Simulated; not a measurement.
# Equation of state of phosphorus, fcc

The calculation used DFT, revPBE, plane waves (420 eV) with PAW, scalar-relativistic. The PAW files were generated under PBE, with cores re-solved for the functional.

The cell is scaled uniformly from the relaxed one, with fractional coordinates and shape fixed. Energies are extrapolated to zero smearing, pressures are those at the given smearing. Magnetic state: spin not included.

| V (Å³/atom) | E − E₀ (meV/atom) | P (GPa) |
| --- | --- | --- |
| 12.941 | 78.4 | 15.10 |
| 13.529 | 33.9 | 9.29 |
| 14.117 | 8.8 | 4.44 |
| 14.706 | 0.0 | 0.36 |
| 15.294 | 5.1 | -3.04 |
| 15.882 | 21.8 | -5.83 |
| 16.470 | 47.9 | -8.07 |

Fit a third-order Birch-Murnaghan equation.

V₀ = 14.77 Å³/atom, B₀ = 92 GPa, B₀′ = 3.3.

Run times: 7 timed runs behind this (revPBE equation of state) took 0.3 to 0.44 s of wall time each (median 0.32 s), on 2 threads of AMD EPYC 9R45 (Zen 5). The hosts were shared with other jobs. The program was a development build.
